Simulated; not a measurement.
A relaxation computed with an electronic-structure code, from input to last step.

```yaml
crystal:
  lattice:
    - [0.0, 3.8328607966, 3.8328607966]
    - [3.8328607966, 0.0, 3.8328607966]
    - [3.8328607966, 3.8328607966, 0.0]
  atoms:
    - { symbol: Mn, position: [0.25, 0.25, 0.25], spin: 4.91 }
    - { symbol: Mn, position: [0.75, 0.75, 0.75], spin: 4.91 }
    - { symbol: Fe, position: [0.5, 0.5, 0.5], spin: 3.92 }
    - { symbol: W, position: [0.0, 0.0, 0.0] }
    - { symbol: O, position: [0.7658, 0.2342, 0.2342], spin: 0.15 }
    - { symbol: O, position: [0.2342, 0.7658, 0.2342], spin: 0.15 }
    - { symbol: O, position: [0.2342, 0.7658, 0.7658], spin: 0.15 }
    - { symbol: O, position: [0.7658, 0.2342, 0.7658], spin: 0.15 }
    - { symbol: O, position: [0.2342, 0.2342, 0.7658], spin: 0.15 }
    - { symbol: O, position: [0.7658, 0.7658, 0.2342], spin: 0.15 }
basis:
  ecutwfc: 420
kpoints:
  mp_grid: { grid: [4, 4, 4] }
hamiltonian:
  xc: pbe
scf:
  occupations: { method: gaussian, width: 0.1 }
  lower_state_search: "off"
output:
  forces: true
  stress: true
  eigenvalues: true
  populations: true
magnetization:
  spin_polarized: true
relax:
  adjacent_minimum: "off"
  f_tol: 0.04
  max_steps: 70
  cell: { stress_tol: 0.4 }
```

```bash
dft run input.yaml --threads 1 --pin off --max-ram 2560MiB --backend cpu --events-out ev --progress --plain --runs-dir out
```

Method: DFT PBE, scalar-relativistic, plane waves, PAW.

Of 5 frames 5 are shown, positions in Å and forces in eV/Å; the SCF threshold varies from step to step. Steps run on the plane waves of an earlier cell, with a Pulay correction in the pressure. The basis is chosen afresh for the last frame, the zero of the energies, and at times for earlier ones too; energy and pressure can step there, also at an unchanged geometry. Here that happened at step 5 (-3 meV/atom, 0.4 GPa); frames between the last choice of the basis and such a step carry an error that grows, as the cell changes, to that size.

```xyz
10
Lattice="0.0000 3.8329 3.8329 3.8329 0.0000 3.8329 3.8329 3.8329 0.0000" Properties=species:S:1:pos:R:3:forces:R:3 pbc="T T T" step=1 free_energy_over_end_meV_per_atom=188.72 pressure_GPa=25.02
Mn    1.9164    1.9164    1.9164    0.0000    0.0000    0.0000
Mn    5.7493    5.7493    5.7493    0.0000    0.0000    0.0000
Fe    3.8329    3.8329    3.8329    0.0000    0.0000    0.0000
W     0.0000    0.0000    0.0000    0.0000    0.0000    0.0000
O     1.7953    3.8329    3.8329    5.9592    0.0000    0.0000
O     3.8329    1.7953    3.8329    0.0000    5.9592    0.0000
O     5.8704    3.8329    3.8329   -5.9592    0.0000    0.0000
O     3.8329    5.8704    3.8329    0.0000   -5.9592    0.0000
O     3.8329    3.8329    1.7953    0.0000    0.0000    5.9592
O     3.8329    3.8329    5.8704    0.0000    0.0000   -5.9592
10
Lattice="0.0000 3.9088 3.9088 3.9088 0.0000 3.9088 3.9088 3.9088 0.0000" Properties=species:S:1:pos:R:3:forces:R:3 pbc="T T T" step=2 free_energy_over_end_meV_per_atom=6.22 pressure_GPa=-0.79
Mn    1.9544    1.9544    1.9544    0.0000    0.0000    0.0000
Mn    5.8633    5.8633    5.8633    0.0000    0.0000    0.0000
Fe    3.9088    3.9088    3.9088    0.0000    0.0000    0.0000
W     0.0000    0.0000    0.0000    0.0000    0.0000    0.0000
O     1.9090    3.9088    3.9088    0.5136    0.0000    0.0000
O     3.9088    1.9090    3.9088    0.0000    0.5136    0.0000
O     5.9086    3.9088    3.9088   -0.5136    0.0000    0.0000
O     3.9088    5.9086    3.9088    0.0000   -0.5136    0.0000
O     3.9088    3.9088    1.9090    0.0000    0.0000    0.5136
O     3.9088    3.9088    5.9086    0.0000    0.0000   -0.5136
10
Lattice="0.0000 3.8935 3.8935 3.8935 0.0000 3.8935 3.8935 3.8935 0.0000" Properties=species:S:1:pos:R:3:forces:R:3 pbc="T T T" step=3 free_energy_over_end_meV_per_atom=3.05 pressure_GPa=0.24
Mn    1.9468    1.9468    1.9468    0.0000    0.0000    0.0000
Mn    5.8403    5.8403    5.8403    0.0000    0.0000    0.0000
Fe    3.8935    3.8935    3.8935    0.0000    0.0000    0.0000
W     0.0000    0.0000    0.0000    0.0000    0.0000    0.0000
O     1.9148    3.8935    3.8935    0.0748    0.0000    0.0000
O     3.8935    1.9148    3.8935    0.0000    0.0748    0.0000
O     5.8723    3.8935    3.8935   -0.0748    0.0000    0.0000
O     3.8935    5.8723    3.8935    0.0000   -0.0748    0.0000
O     3.8935    3.8935    1.9148    0.0000    0.0000    0.0748
O     3.8935    3.8935    5.8723    0.0000    0.0000   -0.0748
10
Lattice="0.0000 3.8947 3.8947 3.8947 0.0000 3.8947 3.8947 3.8947 0.0000" Properties=species:S:1:pos:R:3:forces:R:3 pbc="T T T" step=4 free_energy_over_end_meV_per_atom=3.06 pressure_GPa=-0.08
Mn    1.9473    1.9473    1.9473    0.0000    0.0000    0.0000
Mn    5.8420    5.8420    5.8420    0.0000    0.0000    0.0000
Fe    3.8947    3.8947    3.8947    0.0000    0.0000    0.0000
W     0.0000    0.0000    0.0000    0.0000    0.0000    0.0000
O     1.9170    3.8947    3.8947   -0.0081    0.0000    0.0000
O     3.8947    1.9170    3.8947    0.0000   -0.0081    0.0000
O     5.8723    3.8947    3.8947    0.0081    0.0000    0.0000
O     3.8947    5.8723    3.8947    0.0000    0.0081    0.0000
O     3.8947    3.8947    1.9170    0.0000    0.0000   -0.0081
O     3.8947    3.8947    5.8723    0.0000    0.0000    0.0081
10
Lattice="0.0000 3.8947 3.8947 3.8947 0.0000 3.8947 3.8947 3.8947 0.0000" Properties=species:S:1:pos:R:3:forces:R:3 pbc="T T T" step=5 free_energy_over_end_meV_per_atom=0.00 pressure_GPa=0.32
Mn    1.9473    1.9473    1.9473    0.0000    0.0000    0.0000
Mn    5.8420    5.8420    5.8420    0.0000    0.0000    0.0000
Fe    3.8947    3.8947    3.8947    0.0000    0.0000    0.0000
W     0.0000    0.0000    0.0000    0.0000    0.0000    0.0000
O     1.9170    3.8947    3.8947   -0.0070    0.0000    0.0000
O     3.8947    1.9170    3.8947    0.0000   -0.0070    0.0000
O     5.8723    3.8947    3.8947    0.0070    0.0000    0.0000
O     3.8947    5.8723    3.8947    0.0000    0.0070    0.0000
O     3.8947    3.8947    1.9170    0.0000    0.0000   -0.0070
O     3.8947    3.8947    5.8723    0.0000    0.0000    0.0070
```

The start puts this composition into another compound's structure type, which needn't suit it. At the end the space group is Fm-3m (tolerance 0.05 Å).

Time: 64 s on 1 thread of Arm Neoverse V1, on a shared host, peak memory 0.51 GiB.

The k mesh is coarse. Spin-orbit coupling is left out, which matters for the bands of heavy elements. Moments started parallel, and an antiferromagnetic order may lie lower.